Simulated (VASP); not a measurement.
## A VASP 6.6.1 single-point calculation on AlP

INCAR

```
LREAL = .FALSE.
EDIFF = 1E-7
NELM = 120
GGA = CA
LCHARG = .FALSE.
IBRION = -1
NSW = 0
LASPH = .TRUE.
NBANDS = 11
ISMEAR = 0
ENCUT = 520
PREC = Accurate
NELECT = 8.1
ISIF = 2
LWAVE = .FALSE.
SIGMA = 0.01
```

KPOINTS

```
KPOINTS created by Atomic Simulation Environment
0
Gamma
8 8 8
0 0 0
```

POSCAR

```
Al P
 1.0000000000000000
     0.0000000000000000    2.7392572088392972    2.7392572088392972
     2.7392572088392972    0.0000000000000000    2.7392572088392972
     2.7392572088392972    2.7392572088392972    0.0000000000000000
 Al  P
   1   1
Cartesian
  0.0000000000000000  0.0000000000000000  0.0000000000000000
  1.3696286044196486  1.3696286044196486  1.3696286044196486
```

The recommended LDA PAW datasets give the neutral cell 8 valence electrons.

Command

```
mpirun -np 1 vasp_std
```

How does this run end, and what does it give?

It converged. Results: pressure 1.0 GPa.

OSZICAR

```
N       E                     dE             d eps       ncg     rms          rms(c)
DAV:   1     0.121046957959E+02    0.12105E+02   -0.30964E+03   646   0.555E+02
DAV:   2    -0.102020166341E+02   -0.22307E+02   -0.21284E+02   832   0.927E+01
DAV:   3    -0.112130380323E+02   -0.10110E+01   -0.10084E+01   811   0.183E+01
DAV:   4    -0.112210280935E+02   -0.79901E-02   -0.79894E-02   777   0.201E+00
DAV:   5    -0.112211307917E+02   -0.10270E-03   -0.10270E-03   814   0.213E-01    0.461E+00
DAV:   6    -0.108530928228E+02    0.36804E+00   -0.73233E-01   724   0.314E+00    0.286E+00
DAV:   7    -0.107937417538E+02    0.59351E-01   -0.19998E-01   768   0.178E+00    0.144E+00
DAV:   8    -0.107884021139E+02    0.53396E-02   -0.14810E-02   737   0.573E-01    0.208E-01
DAV:   9    -0.107882763503E+02    0.12576E-03   -0.91894E-04   742   0.162E-01    0.623E-02
DAV:  10    -0.107882844179E+02   -0.80676E-05   -0.31169E-05   792   0.291E-02    0.236E-02
DAV:  11    -0.107882868185E+02   -0.24006E-05   -0.54747E-06   734   0.122E-02    0.122E-02
DAV:  12    -0.107882866557E+02    0.16276E-06   -0.10514E-06   749   0.429E-03    0.105E-03
DAV:  13    -0.107882866523E+02    0.34280E-08   -0.47477E-08   448   0.121E-03
   1 F= -.10788287E+02 E0= -.10788170E+02  d E =-.233321E-03
```

Standard output (part)

```
POSCAR found type information on POSCAR AlP
 POSCAR found :  2 types and       2 ions
 LDA part: xc-table for (Slater(with rela. corr.)+CA(PZ))
 , standard interpolation
 POSCAR, INCAR and KPOINTS ok, starting setup
 WAVECAR not read
 entering main loop
 the old and the new charge density differ
    0.461E+00
```

The cell is charged and sits in a uniform background.

On sound settings LDA gives a gap of 1.46 eV on its mesh and a pressure of -2.1 GPa for the intended cell.

Run time: the VASP run behind this (2 atoms in its input) took 11 s of wall time on one MPI rank of Intel Xeon Platinum 8488C. The host was shared, so the time is rough.
